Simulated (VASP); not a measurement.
## GeSe in VASP 6.6.1, single-point calculation

INCAR

```
NSW = 0
SIGMA = 0.02
LWAVE = .FALSE.
NBANDS = 14
IBRION = -1
EDIFF = 1E-7
GGA = PE
ISMEAR = -1
NELM = 81
ISIF = 2
PREC = Accurate
LASPH = .TRUE.
LCHARG = .FALSE.
LREAL = .FALSE.
ENCUT = 520
```

KPOINTS

```
KPOINTS created by Atomic Simulation Environment
0
Gamma
8 8 8
0 0 0
```

POSCAR

```
Ge Se
 1.0000000000000000
     0.0000000000000000    2.8108905653999998    2.9233261879999999
     2.8108905653999998    0.0000000000000000    2.9233261879999999
     2.8108905653999998    2.8108905653999998    0.0000000000000000
 Ge  Se
   1   1
Cartesian
  0.0000000000000000  0.0000000000000000  0.0000000000000000
  2.8108905653999994  2.8108905653999994  2.9233261879999994
```

The recommended PBE PAW datasets give the neutral cell 20 valence electrons.

Command

```
mpirun -np 1 vasp_std
```

OSZICAR

```
N       E                     dE             d eps       ncg     rms          rms(c)
DAV:   1     0.117887122173E+03    0.11789E+03   -0.10549E+04  1772   0.295E+03
DAV:   2     0.556099565541E+01   -0.11233E+03   -0.10989E+03  1838   0.514E+02
DAV:   3    -0.816156097317E+01   -0.13723E+02   -0.13527E+02  2078   0.115E+02
DAV:   4    -0.853001231091E+01   -0.36845E+00   -0.36835E+00  1820   0.200E+01
DAV:   5    -0.853576272550E+01   -0.57504E-02   -0.57503E-02  2006   0.292E+00    0.292E+00
DAV:   6    -0.842268364110E+01    0.11308E+00   -0.33008E-01  2318   0.414E+00    0.178E+00
DAV:   7    -0.842419419794E+01   -0.15106E-02   -0.49451E-02  1952   0.127E+00    0.881E-01
DAV:   8    -0.842619281157E+01   -0.19986E-02   -0.62611E-03  1970   0.109E+00    0.901E-02
DAV:   9    -0.842610955643E+01    0.83255E-04   -0.83408E-04  2404   0.396E-01    0.429E-02
DAV:  10    -0.842615675866E+01   -0.47202E-04   -0.10483E-04  1736   0.102E-01    0.124E-02
DAV:  11    -0.842615870654E+01   -0.19479E-05   -0.23470E-05  2226   0.763E-02    0.214E-03
DAV:  12    -0.842615888560E+01   -0.17905E-06   -0.17780E-06  2060   0.163E-02    0.157E-03
DAV:  13    -0.842615869049E+01    0.19511E-06   -0.12693E-07  1390   0.542E-03    0.942E-04
DAV:  14    -0.842615864413E+01    0.46355E-07   -0.22867E-08   928   0.150E-03
   1 F= -.84261586E+01 E0= -.84260273E+01  d E =-.262711E-03
```

From OUTCAR

```
k-points           NKPTS =     59   k-points in BZ     NKDIM =     59   number of bands    NBANDS=     14

   NELECT =      20.0000    total number of electrons

   dimension x,y,z NGX =    30 NGY =   30 NGZ =   30
   dimension x,y,z NGXF=    60 NGYF=   60 NGZF=   60

  energy-cutoff  :      520.00
  volume of cell :       46.20
      direct lattice vectors                 reciprocal lattice vectors
     0.000000000  2.810890565  2.923326188    -0.177879568  0.177879568  0.171038046
     2.810890565  0.000000000  2.923326188     0.177879568 -0.177879568  0.171038046
     2.810890565  2.810890565  0.000000000     0.177879568  0.177879568 -0.171038046

 k-points in reciprocal lattice and weights: KPOINTS created by Atomic Simulation Env
   0.00000000  0.00000000  0.00000000       0.002
   0.12500000  0.00000000  0.00000000       0.016
   0.25000000  0.00000000  0.00000000       0.016
   0.37500000  0.00000000  0.00000000       0.016
   0.50000000  0.00000000  0.00000000       0.008
   0.12500000  0.12500000  0.00000000       0.004
   0.25000000  0.12500000  0.00000000       0.016
   0.37500000  0.12500000  0.00000000       0.016
   ...

 E-fermi :   4.8380

 k-point     1 :       0.0000    0.0000    0.0000
  band No.  band energies     occupation
      1     -20.3716      2.00000
      2     -20.3655      2.00000
      3     -20.3655      2.00000
      4     -20.3555      2.00000
      5     -20.3536      2.00000
      6      -9.7986      2.00000
      7      -0.8600      2.00000
      8       2.4370      2.00000
      9       2.4370      2.00000
     10       2.8873      2.00000
     11       8.0863      0.00000
     12       9.0864      0.00000
     13       9.0864      0.00000
     14      10.6431      0.00000

 k-point     2 :       0.1250    0.0000    0.0000
  band No.  band energies     occupation
      1     -20.3717      2.00000
      2     -20.3653      2.00000
      3     -20.3651      2.00000
      4     -20.3558      2.00000
      5     -20.3532      2.00000
      6      -9.6540      2.00000
      7      -1.5090      2.00000
      8       2.4721      2.00000
      9       2.6635      2.00000
     10       3.0590      2.00000
     11       7.4331      0.00000
     12       8.2892      0.00000
     13       8.3268      0.00000
     14      10.8446      0.00000

 k-point     3 :       0.2500    0.0000    0.0000
  band No.  band energies     occupation
      1     -20.3720      2.00000
      2     -20.3648      2.00000
      3     -20.3643      2.00000
      4     -20.3563      2.00000
      5     -20.3520      2.00000
      6      -9.2513      2.00000
      7      -2.7893      2.00000
      8       2.5880      2.00000
      9       2.7217      2.00000
     10       3.6543      2.00000
     11       6.3368      0.00000
     12       6.9878      0.00000
     13       7.0452      0.00000
     14      11.3608      0.00000

 k-point     4 :       0.3750    0.0000    0.0000
  band No.  band energies     occupation
      1     -20.3725      2.00000
      2     -20.3644      2.00000
      3     -20.3637      2.00000
      4     -20.3566      2.00000
      5     -20.3508      2.00000
      6      -8.7243      2.00000
      7      -3.9801      2.00000
      8       2.7526      2.00000
      9       2.7706      2.00000
     10       4.2317      2.00000
     11       5.4705      0.00000
     12       5.9493      0.00000
     13       5.9671      0.00000
     14      12.6570      0.00000

 ...

  Total        0.2526657      0.2526657     -1.1493652      0.0000000      0.0000000      0.0000000
  in kB        8.7631783      8.7631783    -39.8633220      0.0000000      0.0000000      0.0000000
  external PRESSURE =      -7.4456552 kB  Pullay stress =       0.0000000 kB

 POSITION                                       TOTAL-FORCE (eV/Angst)
 -----------------------------------------------------------------------------------
      0.00000      0.00000      0.00000         0.000000     -0.000000      0.000000
      2.81089      2.81089      2.92333        -0.000000      0.000000      0.000000
 -----------------------------------------------------------------------------------
    total drift:                               -0.000000      0.000000      0.000000

  FREE ENERGIE OF THE ION-ELECTRON SYSTEM (eV)
  ---------------------------------------------------
  free  energy   TOTEN  =        -8.4261586441 eV

  energy  without entropy=       -8.4258959333  energy(sigma->0) =       -8.42602729
```

It converged. Results: gap between bands v and c on the k mesh 0.07 eV; least direct gap on the k mesh 0.07 eV; pressure -0.7 GPa. Band v is the last that the valence electrons fill when counted band by band, and c is the next.

On sound settings PBE gives a gap of 0.07 eV on its mesh and a pressure of -0.8 GPa for the intended cell.

The run took about 33 s on one core of a shared host (Intel Xeon Platinum 8488C) and held 0.19 GiB at most.
